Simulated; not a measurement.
Method: DFT PBE, scalar-relativistic, plane waves, PAW. Cutoff 420 eV, Γ-centred meshes of about 0.25 Å⁻¹ or finer for metals and 0.3 Å⁻¹ for insulators (2π included), Gaussian smearing. No spin polarisation.

This relaxed NbAl4F3 cell comes from a structure search over trial cells.

```
Al Nb F
1.0
     3.68741    0.00000    0.00000
     0.00000    3.68741    0.00000
     0.00000    0.00000   11.46660
Al Nb F
4 1 3
Direct
  0.00000 0.00000 0.03740
  0.00000 0.00000 0.69037
  0.00000 0.50000 0.48183
  0.50000 0.00000 0.48183
  0.50000 0.50000 0.65459
  0.00000 0.00000 0.18211
  0.00000 0.50000 0.00094
  0.50000 0.00000 0.00094
```

Wave vectors count in units of this cell's reciprocal vectors.

Task: Is it a true minimum?

Result: No. The phonons on a 2×2×1 q mesh of the computed 8-atom cell go imaginary, to 121i cm⁻¹ at q = (-0.50, -0.50, 0.00). (Phonon run: 8×8×4 k mesh, Gaussian smearing of 0.10 eV.) A kick in a repeat of the cell lowered it by 66 meV/atom on a coarse mesh, into Imm2, which no converged run confirmed. Al on a site of symmetry 4mm is surrounded by 1 F at 1.66 Å and 4 F at 1.89 Å; Al on a second site of symmetry 4mm has 4 Nb at 2.64 Å and 4 Al at 3.02 Å; Nb is surrounded by 8 Al at 2.64–2.71 Å; F on a site of symmetry 4mm has 1 Al at 1.66 Å; 2 more sites not described. The phonon run warned that its eigensolver hadn't fully converged.

Weakly bound directions are ill-defined at this level, which has no dispersion term. Phonons of metals hang on the k mesh and the smearing.

Wall times, where recorded: PBE cell relaxation (8 atoms), 3.7 min on one thread; PBE phonon run, 10 min on 3 threads. They ran on Arm Neoverse V1. Launch command of the longer: `dft run input.yaml --threads 3 --pin off --max-ram 7680MiB --backend cpu --events-out ev --progress --plain --runs-dir out`. This isn't a like-for-like benchmark. The hosts were shared with other jobs. The program was a development build.
